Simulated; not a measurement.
The elements of this relaxed trial crystal are hidden behind letters.

```
lattice vectors (Å)
   2.1258    1.2273   17.4585
  -2.1258    1.2273   17.4585
   0.0000   -2.4547   17.4585
fractional positions
X 0.7514 0.7514 0.7514
X 0.4523 0.4523 0.4523
X 0.3494 0.3494 0.3494
X 0.6506 0.6506 0.6506
X 0.5477 0.5477 0.5477
X 0.2486 0.2486 0.2486
Z 0.0523 0.0523 0.0523
Z 0.1503 0.1503 0.1503
Z 0.8497 0.8497 0.8497
Z 0.9477 0.9477 0.9477
```

These are results of DFT PBE, scalar-relativistic, plane waves, PAW, not measurements. The final run on the 10-atom cell used 420 eV, a Γ-centred 12×12×12 mesh, 0.10 eV smearing and no spin polarisation.

| Item | Value |
| --- | --- |
| Space group | R-3m (No. 166) |
| Conventional cell | a = 4.252 Å, c = 52.375 Å |
| Volume per atom | 27.33 Å³ |
| Density | 6.36 g/cm³ |
| Energy over the elements | +0.02 eV/atom |
| Gap on the 12×12×12 mesh of the 10-atom cell | 0 eV (a metal) |

Energies are uncorrected and count from the elements' standard states at the same level.

Question: X is a p-block element of period 5 and Z is a p-block element of period 4. Which elements are they?

Answer: X = Sb, Z = Se, so the formula is Sb3Se2. Density times volume gives a mean mass of 6.36 × 27.33/1.6605 = 104.7 u per atom, and this set has 104.6 u. Among the elements that the hints allow, noble gases aside, only these give it. Sb on its first site is surrounded by 3 Se at 2.98 Å and 3 Sb at 3.04 Å; Sb on its second site has 3 Se at 2.95 Å and 3 Sb at 3.04 Å; around Se on its first site lie 6 Sb at 2.98–3.10 Å; 2 more sites not described.

Spin–orbit coupling, which can matter for Sb, is left out. A structure relaxed within its symmetry needn't be a true minimum. Another cell of the same search, in R-3m, lies 133 meV/atom lower, so this cell isn't the stable form at this level.

Cost: 3 of the runs behind this (PBE cell relaxation; inputs of 5 to 10 atoms) took 2.4 to 14 min of wall time each, on one thread of Intel Xeon 6975P-C (Granite Rapids). Launch command: `dft run input.yaml --threads 1 --pin off --max-ram 2560MiB --backend cpu --events-out ev --progress --plain --runs-dir out`. The hosts were shared, and the program was a development build.
